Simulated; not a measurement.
## 6 guesses for LuSc and where they end

Theory: DFT PBE, scalar-relativistic, plane waves, PAW. All cells share a 420 eV cutoff and Γ-centred k meshes spaced about 0.3 Å⁻¹ or finer (0.25 for metals, 2π included). No spin polarisation in the final relaxations.

Each guess was relaxed in cell and atoms at zero pressure, within the symmetry of its start. All energies are static (0 K, no zero-point motion). Coordination counts all near atoms (those within 1.25 times the shortest distance at each site; a plus sign parts nearer from farther groups).

```tsv
guess	made from	start group	V start (Å³/atom)	end group	V end (Å³/atom)	coordination at the end	gap on mesh (eV)	E over the lowest end (meV/atom)
1	random cell	Amm2	23.1	P-6m2	26.9	Lu 12, Sc 12	0	5
2	PdAu type	R-3m	19.5	R-3m (CuPt (L1_1))	26.7	Lu 12, Sc 12	0	47
3	random cell	Cmcm	25.3	?	?	?	?	?
4	random cell	C2/m	24.3	P4/mmm (CuAu (L1_0))	26.8	Lu 12, Sc 12	0	45
5	CaZn type	Pmma	27.2	Pmma (AuCd (B19))	26.8	Lu 12, Sc 12	0	0
6	LiCd type	Fd-3m	22.0	Fd-3m (NaTl (B32))	27.2	Lu 8+6, Sc 8+6	0	123
```

Guess 3 as it starts:

Space group Cmcm (No. 63). a = 5.190 Å, b = 5.590 Å, c = 6.971 Å, α = 90.00°, β = 90.00°, γ = 90.00°
```json
{"atom": "Lu", "site": "4b", "symmetry": "2/m..", "x": "0.5000", "y": "0.0000", "z": "0.0000"}
{"atom": "Sc", "site": "4c", "symmetry": "m2m", "x": "0.5000", "y": "0.5565", "z": "0.2500"}
```

Problem. Predict the end of this guess and its energy over the lowest end.

Solution. It ends in the tetragonally distorted caesium chloride type, space group P4/mmm (No. 123), with a = 3.814 Å, c = 3.711 Å, 27.0 Å³/atom and no gap. It lies 107 meV/atom over the lowest end, above guess 2 and below guess 6. Counting all near atoms, this end has Lu 8+6, Sc 8+6 and the lowest (guess 5) has Lu 12, Sc 12.

```
CELL_PARAMETERS angstrom
3.81400 0.00000 0.00000
0.00000 3.81400 0.00000
0.00000 0.00000 3.71088
ATOMIC_POSITIONS crystal
Lu 0.50000 0.50000 0.00000
Sc 0.00000 0.00000 0.50000
```

Energies over the elements count from the elements' standard structures at the same level, with no fitted energy shifts.

Problem. Is the lowest end bound against the elements?

Solution. Too close to call: its formation energy is +0.01 eV/atom. The formation energy is too near zero to say whether this cell lies below the elements.

The k mesh leaves some 4 meV/atom of noise in the energy of each metallic cell. A magnetic state wasn't ruled out in cells without spin, among them Fd-3m. Cells relaxed within their symmetry can be saddle points. A lower structure may well exist outside this small set. Some candidate types were left out of the draw beforehand, so a known form may be missing.

Timing: 12 of the runs behind this (PBE cell relaxation; inputs of 2 to 4 atoms) took 14 s to 2.7 min of wall time each (median 54 s), on one thread of Intel Xeon at 2.7 GHz. Launch command: `dft run input.yaml --threads 1 --pin off --max-ram 2560MiB --backend cpu --events-out ev --progress --plain --runs-dir out`. The hosts were shared with other jobs. The program was a development build.
